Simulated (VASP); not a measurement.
Wanted: the native input for a VASP 6.6.1 run.

```yaml
Task: single point
Functional: PBE
Potentials_or_basis: VASP PAW PBE potentials, release 64 (Ce, O)
Cutoff: 520 eV
k_mesh: 9 × 9 × 9
Occupations: gaussian, width 0.05 eV
Spin: collinear spin, ferromagnetic start
Starting_moments: "[1.0, 0.0] μB"
Fixed_moment: 2 μB
Further_INCAR_settings: ALGO = Normal; EDIFF = 1e-06
```

The structure of CeO lies in POSCAR:

```
CeO
1.0
    1.2318552300      0.7112119500      3.9303922000
   -1.2318552300      0.7112119500      3.9303922000
    0.0000000000     -1.4224239000      3.9303922000
Ce O
1 1
Direct
    0.5000000000      0.5000000000      0.5000000000
    0.0000000000      0.0000000000      0.0000000000
```

The cell comes from a database or a generator and needn't be the stable form of this composition.

These files were run (other wordings do the same):

INCAR

```
PREC = Accurate ; ENCUT = 520
EDIFF = 1E-6 ; ISMEAR = 0
SIGMA = 0.05 ; LREAL = F
LASPH = T ; NELM = 100
ALGO = Normal ; ISIF = 2
LWAVE = F ; LCHARG = F
ISPIN = 2 ; MAGMOM = 1 0
LORBIT = 11 ; NUPDOWN = 2
LMAXMIX = 6 ; GGA = PE
```

KPOINTS

```
Automatic mesh
0
Gamma
  9 9 9
```

Potentials or basis: VASP PAW PBE potentials, release 64 (Ce, O).

The run is started by

```bash
$ cat potpaw_PBE.64/Ce/POTCAR potpaw_PBE.64/O/POTCAR > POTCAR
$ mpirun -np 1 vasp_std > vasp.out
```

It gave:

```yaml
Pressure: 137.6 GPa
Net_moment: 2.00 μB per cell
Site_moments: Ce +1.78; O +0.26 μB
Valence_electrons_inside_the_program's_atomic_spheres: Ce 11.67; O 4.99
```

Caveat: the magnetic or orbital state may not be the lowest; the pressure on the cell as given is tens of GPa; the total moment is fixed, so each spin has its own Fermi level.

Run time: 64 s on 1 thread of Intel(R) Xeon(R) Platinum 8559C (Emerald Rapids) (shared host), peak memory 0.25 GiB.
